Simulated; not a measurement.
Computed with an electronic-structure code, DFT PBE, scalar-relativistic, plane waves, PAW. Settings: cutoff 420 eV, Γ-centred meshes spaced at most about 0.3 Å⁻¹, and about 0.25 Å⁻¹ or finer for metals (2π included), Gaussian smearing. No spin polarisation in the final relaxations.

These are static total energies at zero pressure. All come from trial cells, and lower structures may exist.

**Question.** Order these relaxed structures of HgSe by energy, lowest first, with the energy over the lowest of them.
A.

```
CELL_PARAMETERS angstrom
6.86897 0.00000 0.00000
-3.43449 5.94871 0.00000
0.00000 0.00000 4.34390
ATOMIC_POSITIONS crystal
Hg 0.66376 0.66376 0.00000
Hg 0.33624 0.00000 0.33333
Hg 0.00000 0.33624 0.66667
Se 0.00000 0.60763 0.16667
Se 0.39237 0.39237 0.50000
Se 0.60763 0.00000 0.83333
```

B.

```
CELL_PARAMETERS angstrom
7.65384 0.00000 0.00000
0.00000 7.65384 0.00000
0.00000 0.00000 4.41343
ATOMIC_POSITIONS crystal
Hg 0.68409 0.68409 0.00000
Hg 0.18409 0.81591 0.50000
Hg 0.81591 0.18409 0.50000
Hg 0.31591 0.31591 0.00000
Se 0.82284 0.82284 0.50000
Se 0.17716 0.17716 0.50000
Se 0.67716 0.32284 0.00000
Se 0.32284 0.67716 0.00000
```

**Answer.** B (0 meV/atom), A (35 meV/atom). Forms: B P4_2/mnm; A P3_121. Counting Se atoms around Hg (those within 1.25 times the shortest such distance or 1.15 times the sum of covalent radii): B has Hg 4; A has Hg 4.

Spin–orbit coupling, which can matter for Hg, is left out. Cells relaxed within their symmetry can be saddle points. The part of the Crystallography Open Database at hand lists HgSe in space group No. 216, which no cell shown has. Some candidate types were left out of the draw beforehand, so a known form may be missing.

Time and hardware: of two of the runs behind this (PBE cell relaxation; inputs of 6 to 8 atoms), the shorter needed 2.3 min of wall time and the longer 6.8 min, on one thread of Arm Neoverse V1. Launch command: `dft run input.yaml --threads 1 --pin off --max-ram 2560MiB --backend cpu --events-out ev --progress --plain --runs-dir out`. The hosts were shared with other jobs. The program was a development build.
